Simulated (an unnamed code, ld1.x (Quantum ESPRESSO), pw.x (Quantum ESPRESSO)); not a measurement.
**From atom to crystal: PAW potential for molybdenum (Mo)**

Mo, PAW, made with ld1.x (Quantum ESPRESSO) 7.5 (LDA (PW92), scalar-relativistic). Core [Ar] 3d10, reference 4s2 4p6 4d5 5s1 5p0. Waves: 4s (bound): rcut 1.70, rcutus 2.05 bohr; 5s (bound): rcut 1.70, rcutus 2.05 bohr; 4p (bound): rcut 1.85, rcutus 2.50 bohr; 5p (bound, empty): rcut 1.85, rcutus 2.50 bohr; 4d (bound): rcut 2.45, rcutus 2.65 bohr; 4d channel at 0.2 Ry: rcut 2.45, rcutus 2.65 bohr. Local part: all-electron potential smoothed inside 2.15 bohr (lloc = -2). Core correction: Bessel-smoothed model core inside 1.60 bohr. Augmentation charge: BESSEL, radius 1.70 bohr.

Atomic tests: cutoffs needed: 21 Ry and 30 Ry (the cutoffs (Ry, on a coarse ladder) from which the occupation-weighted sum of valence levels, in a spherical-Bessel basis at the reference potential, stays within 10 and 1 mRy of its value at 400 Ry); ghost test: no extra level below or beside the all-electron valence levels (s, p, d, f tested) (spherical-Bessel basis up to 400 Ry, 20 bohr box); configuration tests: test run stopped at test 5 of 9 (negative rho), 3 before it not solved.

Crystal test: diamond Mo in pw.x 7.5, no spin, 8³ k-points, Fermi–Dirac smearing 0.01 Ry, cutoffs 40/320 Ry. The reference is all-electron LAPW (unnamed code) with the same functional, mesh and smearing; V0 and B0 come from Birch–Murnaghan fits to the pressures at five volumes. Errors are pseudo minus all-electron; Δ is the rms difference of the E(V) curves that follow from these fits, minima aligned, over ±6 % about the mean V0. Mesh and smearing are coarse, so the numbers serve the comparison and aren't converged zero-temperature values; the lattice is a test structure that the element need not adopt.

All-electron: a0 = 5.574 Å (V0 = 21.64 Å³/atom), B0 = 122.9 GPa.

Task: How far does the potential miss the all-electron equation of state?

Result: mean pressure error (GPa): +2.18; a0 (Å): 5.605; a0 error (%): +0.55; B0 error (%): +2.2; Δ (meV/atom): 10.0. The largest radius (2.65 bohr) exceeds half the bond length (2.28 bohr), so the spheres overlap, which is one possible source of error among others. This is a poor potential for the solid. Atomic configuration tests: test run stopped at test 5 of 9 (negative rho), 3 before it not solved.

```
V (Å³/atom)  P all-electron (GPa)  P pseudo (GPa)
     20.611                  6.66            9.49
     21.154                  2.96            5.40
     21.696                 -0.29            1.84
     22.238                 -3.14           -1.29
     22.781                 -5.66           -4.04
```

Task: At the middle volume, how do free energy and pressure move when the wave cutoff is lowered (ecutrho held at 320 Ry)?

Result:

```tsv
cutoff (Ry)	shift of F (meV/atom)	shift of P (GPa)
18	+590.2	-17.05
24	+49.7	-1.07
32	+13.9	-0.33
```

The run at the middle volume (29 k-points, 13 iterations) took about 19 s on one core of a shared host (Neoverse-V1, 64 threads, 503 GiB, load 17).
